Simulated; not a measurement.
Level of theory: DFT PBE, scalar-relativistic, plane waves, PAW. All cells share a 420 eV cutoff and Γ-centred k meshes spaced about 0.3 Å⁻¹ or finer (0.25 for metals, 2π included). Collinear spin where magnetic atoms keep a moment.

Relaxed structures of Na2Pd2O3, with energies over the first row. Coordination counts O atoms around Na and Pd (those within 1.25 times the shortest such distance or 1.15 times the sum of covalent radii; a plus sign parts nearer from farther groups; a slash parts the counts of unlike sites).

| # | form | sites | V (Å³/atom) | coordination | ΔE (meV/atom) | moments |
| --- | --- | --- | --- | --- | --- | --- |
| 1 | P4/mmm | Na 1a, 1c; Pd 2e; O 2f, 1b | 12.5 | Na 4/2+4, Pd 2+2 | 0 | no moments |
| 2 | Fmmm | Na 8f; Pd 8g; O 8i, 4a | 15.5 | Na 4, Pd 1+2 | 66 | no moments |
| 3 | I4/mmm | Na 4c; Pd 4e; O 4d, 2b | 13.4 | Na 4, Pd 5 | 68 | no moments |

A further structure, relaxed alike (ferromagnetic moments up to 0.3 μB):

```
CELL_PARAMETERS angstrom
-2.33066 2.33066 4.03661
2.33066 -2.33066 4.03661
2.33066 2.33066 -4.03661
ATOMIC_POSITIONS crystal
Na 0.77016 0.77016 0.00000
Na 0.22984 0.22984 0.00000
Pd 0.50000 0.00000 0.50000
Pd 0.00000 0.50000 0.50000
O 0.25000 0.75000 0.50000
O 0.75000 0.25000 0.50000
O 0.50000 0.50000 0.00000
```

Question: Where does it fall in the ranking, and at what energy?

Answer: It is the lowest, 41 meV/atom below row 1, with space group I4/mmm (No. 139) and 12.5 Å³/atom. Counting O atoms around Na and Pd, this cell has Na 5, Pd 2+2 and row 1 has Na 4/2+4, Pd 2+2. Around Na lie 1 O at 2.18 Å, 4 O at 2.34 Å, 4 Pd at 2.98 Å and 4 Pd at 3.19 Å; Pd has 2 O at 2.02 Å, 2 O at 2.33 Å, 4 Na at 2.98 Å and 4 Na at 3.19 Å; O on a site of symmetry -4m2 has 2 Pd at 2.02 Å and 4 Na at 2.34 Å; around O on a site of symmetry 4/mmm lie 2 Na at 2.18 Å and 4 Pd at 2.33 Å.

For metals, differences of a few meV/atom aren't resolved. A magnetic state wasn't ruled out in cells without spin, among them Fmmm. The magnetic state reached may not be the lowest. Trial moments fell under 0.15 μB along the way in P4/mmm and I4/mmm; another start might hold them. Cells relaxed within their symmetry can be saddle points. Some types were kept out of the candidates beforehand, so the set may lack a known form.

Wall-clock times, where recorded: PBE single point (6 runs, 7 atoms), 23 to 36 s each on one thread; PBE cell relaxation (4 runs, 7 atoms), 2.4 to 4.8 min each on one thread; PBE phonon run, 9.5 min on 3 threads. They ran on Arm Neoverse V1. Launch command of the longest: `dft run input.yaml --threads 3 --pin off --max-ram 7680MiB --backend cpu --events-out ev --progress --plain --runs-dir out`. Each time covers all that its run computed. The hosts were shared, so the times are rough. The program was a development build.
